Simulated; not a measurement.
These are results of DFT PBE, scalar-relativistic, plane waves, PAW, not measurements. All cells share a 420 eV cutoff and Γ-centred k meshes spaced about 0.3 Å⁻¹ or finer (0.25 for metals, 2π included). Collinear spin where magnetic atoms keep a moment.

Temperature and zero-point effects are left out.

Compare these two cells of Ta₂Ge₅Mo, each relaxed at this level.

A. (no moments)

```
CELL_PARAMETERS angstrom
3.34999 0.00000 0.00000
0.00000 3.34999 0.00000
0.00000 0.00000 11.54180
ATOMIC_POSITIONS crystal
Ta 0.50000 0.50000 0.36871
Ta 0.50000 0.50000 0.63130
Ge 0.00000 0.00000 0.24568
Ge 0.00000 0.00000 0.75432
Ge 0.50000 0.50000 0.88306
Ge 0.50000 0.50000 0.11694
Ge 0.00000 0.00000 0.50000
Mo 0.00000 0.00000 0.00000
```

B. (ferromagnetic moments up to 0.9 μB)

```
CELL_PARAMETERS angstrom
0.00000 4.31074 7.04438
2.44422 0.00000 7.04438
2.44422 4.31074 0.00000
ATOMIC_POSITIONS crystal
Ta 0.81970 0.81970 0.18030
Ta 0.18030 0.18030 0.81970
Ge 0.17181 0.51457 0.48543
Ge 0.48543 0.82819 0.17181
Ge 0.82819 0.48543 0.51457
Ge 0.51457 0.17181 0.82819
Ge 0.00000 0.00000 0.00000
Mo 0.50000 0.50000 0.50000
```

Problem. Which is lower in energy, and by how much?

Solution. A is lower, by 244 meV/atom. A has space group P4/mmm (No. 123), 16.2 Å³/atom and no gap on its mesh; B has space group Fmmm (No. 69), 18.6 Å³/atom and no gap. Counting Ge atoms around Mo and Ta (those within 1.25 times the shortest such distance or 1.15 times the sum of covalent radii, 1.27 where that leaves under three), A has Ta 9, Mo 10 and B has Ta 9, Mo 6. Their magnetic states differ too. The denser one is the lower, and pressure would at first widen the difference. In A, Ta has 9 Ge at 2.76–2.91 Å, 1 Ta at 3.03 Å and 4 Ta at 3.35 Å; Ge on a site of symmetry 4mm is surrounded by 4 Ta at 2.76 Å, 5 Ge at 2.80–2.94 Å, 1 Mo at 2.84 Å and 4 Ge at 3.35 Å; Mo has 10 Ge at 2.73–2.84 Å and 4 Mo at 3.35 Å; 2 more sites not described. In B, around Ta lie 1 Ge at 2.54 Å, 8 Ge at 2.73–2.88 Å, 2 Ta at 3.14 Å and 2 Mo at 3.53 Å; around Ge on a site of symmetry m lie 1 Mo at 2.66 Å, 4 Ta at 2.73–2.88 Å and 4 Ge at 2.80–2.96 Å; Mo has 2 Ge at 2.44 Å, 4 Ge at 2.66 Å and 4 Ta at 3.53 Å; 1 more site not described. Both come from trial cells of a structure search.

Spin–orbit coupling, which can matter for Ta, is left out. The magnetic state reached may not be the lowest. Trial moments fell under 0.15 μB along the way in P4/mmm; another start might hold them. With atoms moved at random, A came back. B had no clear such test and can be a saddle point. Some types were kept out of the candidates beforehand, so the set may lack a known form.

Wall time of the runs, where recorded: PBE single point (8 atoms), 47 s on one thread; PBE cell relaxation (2 runs, 8 atoms), 2.9 to 21 min each on one thread; PBE phonon run, 23 min on 3 threads. They ran on Intel Xeon Platinum 8259CL (Skylake/Cascade Lake). Launch command of the longest: `dft run input.yaml --threads 3 --pin off --max-ram 7680MiB --backend cpu --events-out ev --progress --plain --runs-dir out`. Each time covers all that its run computed. The hosts were shared with other jobs. The program was a development build.
